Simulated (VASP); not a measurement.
Input of a VASP 6.6.1 run:

The input INCAR:

```
ALGO     = Fast           # electronic algorithm
DIPOL    = 0.5 0.5 0.309
EDIFF    = 1E-6           # SCF threshold, eV
ENCUT    = 520            # plane-wave cutoff, eV
GGA      = PE             # functional
IDIPOL   = 3            
ISIF     = 2              # what is computed and relaxed
ISMEAR   = 0              # smearing method
LASPH    = True           # aspherical terms in the spheres
LCHARG   = False          # write CHGCAR
LDIPOL   = True         
LREAL    = False          # projectors in reciprocal space
LWAVE    = False          # write WAVECAR
NBANDS   = 16             # bands
NELM     = 80             # most SCF steps
PREC     = Accurate       # precision mode
SIGMA    = 0.1            # smearing width, eV
```

Contents of KPOINTS:

```
k-points
0
Gamma
  18 18 1
```

Contents of POSCAR:

```
InO
1.0
    3.5335832480      0.0000000000      0.0000000000
   -1.7667916240      3.0601728592      0.0000000000
    0.0000000000      0.0000000000     25.9136179200
In O
1 1
Direct
    0.0000000000      0.0000000000      0.3206205597
    0.6666666667      0.3333333333      0.2968154174
```

Potentials or basis: VASP PAW PBE potentials, release 64 (In_d, O).

Run with:

```console
$ cat potpaw_PBE.64/In_d/POTCAR potpaw_PBE.64/O/POTCAR > POTCAR
$ mpirun -np 1 vasp_std > vasp.out
```

Problem. Estimate the band gap on the k mesh.

Solution. None (metal or under the smearing width).

Problem. Predict the largest force.

Solution. 0.030 eV/Å.

Forces in eV/Å, atoms in the order of the input:
```
In   0.000  0.000  0.030
O    0.000  0.000 -0.030
```

Caveat: an odd number of electrons without spin polarisation forces a metal; a magnetic or distorted state may lie lower.

Cost: the PBE single point behind this (2 atoms in its input) needed 5.6 min of wall time on one MPI rank of AMD EPYC 7R13 (Zen 3). The host was shared with other jobs.
